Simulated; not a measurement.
# Nb2AlC: from a trial structure to a relaxed crystal

Theory: DFT PBE, scalar-relativistic, plane waves, PAW.

The start puts Nb2AlC on the sites of a reported LiVS2 cell (P-3m1, No. 164), with Al in place of Li, C in place of V, Nb in place of S, at a guessed volume.

The final relaxation ran on this input, with the default PAW datasets:

```yaml
crystal:
  lattice:
    - [3.0846475269, 0.0, 0.0]
    - [-1.5423237634, 2.67138312, 0.0]
    - [0.0, 0.0, 7.201975349]
  atoms:
    - { symbol: Al, position: [0.0, 0.0, 0.5] }
    - { symbol: Nb, position: [0.3333333333, 0.6666666667, 0.1748023666] }
    - { symbol: Nb, position: [0.6666666667, 0.3333333333, 0.8251976334] }
    - { symbol: C, position: [0.0, 0.0, 0.0] }
basis:
  ecutwfc: 420
kpoints:
  mp_grid: { grid: [18, 18, 8] }
hamiltonian:
  xc: pbe
scf:
  occupations: { method: gaussian, width: 0.1 }
output:
  forces: true
  stress: true
  eigenvalues: true
relax:
  adjacent_minimum: "off"
  f_tol: 0.01
  max_steps: 80
  cell: { stress_tol: 0.05 }
```

Launched as:

```bash
dft run input.yaml --threads 1 --pin off --max-ram 2560MiB --backend cpu --events-out ev --progress --plain --runs-dir out
```

It took 75 s on 1 thread of Arm Neoverse V2, on a shared host, peak memory 0.54 GiB.

End of the output:

```
SCF converged after 8 iterations
Free energy (F): -9894.670285 eV
Harris-Foulkes:  -9894.670285 eV  (|F-HF|=1.82e-12)
Internal energy: -9894.658695 eV  (E = F + TS)
E sigma→0 (E₀):  -9894.664490 eV
Entropy (-TS):   -0.011590 eV (-2.898 meV/atom)
Fermi energy:    14.496564 eV
--- Per-component energies (eV) ---
  E_band       = -187.986285
  E_kinetic    = 901.397680
  E_local      = -2652.993238  (includes V_loc(G=0)·N_el)
  E_nonlocal   = 274.267252
  E_hartree    = 1014.584930
  E_xc         = -440.016681
  E_vxc        = -516.020328  (∫ρ·V_xc dr)
  E_paw        = -6712.251464  (= ΣΔE_a)
  E_vpaw       = -223.807523  (= ΣTr[D̂ρ^β])
  E_aug_tail   = 0.000015  (compensation charges beyond the density's cutoff)
  E_ewald      = -2279.647188
  E_smearing   = -0.011590  (= −TS)
  E_closure    = 0.000000  (closes the sum)
  Σ components = -9894.670285   (vs F -9894.670285, Δ=0.00e0)
--- Forces (eV/Å), atoms counted from 1 ---
  atom   1  Al     0.00000000     0.00000000     0.00000000
  atom   2  Nb     0.00000000     0.00000000     0.00560862
  atom   3  Nb     0.00000000     0.00000000    -0.00560862
  atom   4  C      0.00000000     0.00000000     0.00000000
  max |Σ_I F_I| component: 9.25e-18 eV/Å
--- Stress (GPa, compression-positive) ---
        0.049716       0.000000       0.000000
        0.000000       0.049716       0.000000
        0.000000       0.000000       0.023769
  P = ⅓ Tr σ = 0.0411 GPa (0.411 kbar)
--- Relaxed structure (3 steps of the walk, 2 accepted, 1 SCFs on fresh bases) ---
  F+E_penalty+E_count = -9894.67028519 eV   max|allowed force component| = 5.609e-3 eV/Å   (the final SCF, on the basis selected at the relaxed cell)
  cell:  # Å, volume = 59.4061 Å³
    - [3.087252, 0.000000, 0.000000]
    - [-1.543626, 2.673638, 0.000000]
    - [0.000000, 0.000000, 7.197080]
  atoms:
    - { symbol: Al, position: [0.0, 0.000000, 0.5] }
    - { symbol: Nb, position: [0.333333, 0.666667, 0.173953] }
    - { symbol: Nb, position: [0.666667, 0.333333, 0.826047] }
    - { symbol: C, position: [0.000000, 0.000000, 0.0] }
```

Absolute energies hang on the potentials; compare differences alone.

The result has space group P-3m1 (No. 164). Around Al lie 6 Nb at 2.95 Å, 6 Al at 3.09 Å and 2 C at 3.60 Å (next Nb at 4.27 Å); Nb is coordinated by 3 C at 2.18 Å; around C lie 6 Nb at 2.18 Å.

Against the elements it lies at -0.41 eV/atom. The zero of energy is the elements' standard structures at the same level; no fitted shifts are applied.

For metals, differences of a few meV/atom aren't resolved.

Symmetry constrained the relaxation, so the result can be a saddle point.